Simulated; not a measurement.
Equation of state of osmium, fcc

These are results of DFT, PBEsol, plane waves (420 eV) with PAW, scalar-relativistic, not measurements. (PAW data from PBE, frozen cores regenerated.)

The cell is scaled uniformly from the relaxed one, with fractional coordinates and shape fixed. Energies are extrapolated to zero smearing, pressures are those at the given smearing. Magnetic state: spin not included.

| V (Å³/atom) | E − E₀ (meV/atom) | P (GPa) |
| --- | --- | --- |
| 12.282 | 333.0 | 72.62 |
| 12.840 | 134.9 | 42.64 |
| 13.398 | 30.2 | 18.77 |
| 13.957 | -0.1 | -0.22 |
| 14.515 | 28.8 | -15.31 |
| 15.073 | 104.7 | -27.26 |
| 15.631 | 217.7 | -36.67 |

(1) Fit a third-order Birch-Murnaghan equation.

Results:

(1) V₀ = 13.94 Å³/atom, B₀ = 424 GPa, B₀′ = 4.7.

Timing: 7 timed runs behind this (PBEsol equation of state) needed 1.2 to 1.4 s of wall time each (median 1.3 s), on 2 threads of Arm Neoverse N1. The hosts were shared, and the program was a development build.
